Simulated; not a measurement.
What a change of settings does to a run on PtS

The structure comes from a relaxation in the same program, started in the zincblende type. Whether it is a known phase or the ground state wasn't checked. The listed cell was then made from it by scaling, straining or moving an atom.

First run: DFT, PBE, all-electron LAPW, scalar-relativistic.

Command: `dft run input.yaml --threads 1 --pin off --max-ram 2048MiB --backend cpu --events-out ev --progress --plain --runs-dir out` The run took about 120 s on 1 thread of a shared machine.

```yaml
crystal:
  lattice:
    - [0.0, 2.6532739896, 2.7074224384]
    - [2.6532739896, 0.0, 2.7074224384]
    - [2.6532739896, 2.6532739896, 0.0]
  atoms:
    - { symbol: Pt, position: [0.0, 0.0, 0.0] }
    - { symbol: S, position: [0.25, 0.25, 0.25] }
kpoints:
  mp_grid: { grid: [12, 12, 12] }
scf:
  occupations: { method: fermi_dirac, width: 0.03 }
hamiltonian:
  xc: pbe
  pseudopotentials: { kind: all_electron, lapw: { basis_error: 0.0005 } }
output:
  forces: true
  stress: true
  eigenvalues: true
```

Result: converged; pressure 5.23 GPa; no gap on the k mesh; 7 SCF iterations.

Spin–orbit coupling is left out, though it moves levels of the heavy atoms by tenths of an eV or more.

A second input differs as follows:

```diff
@@ -11,4 +11,6 @@
 scf:
   occupations: { method: fermi_dirac, width: 0.03 }
+  conv_thr: 0.3
+  max_iter: 75
 hamiltonian:
   xc: pbe
```

Problem. What is wrong with it, and what does the program do?

Solution. The fault is a keyword of another program. The run refused before any iteration. The log ends:
```
12 |   occupations: { method: fermi_dirac, width: 0.03 }
13 |   conv_thr: 0.3
   |   ^ unknown field `conv_thr`, expected one of max_iter, algorithm, n_extra_bands, self_checks, convergence, lower_state_search, omitted_lower_state_checks, lower_solution_reach, mixing, occupations, eigensolver, initial_density, exx
14 |   max_iter: 75
15 | hamiltonian:
   |
```
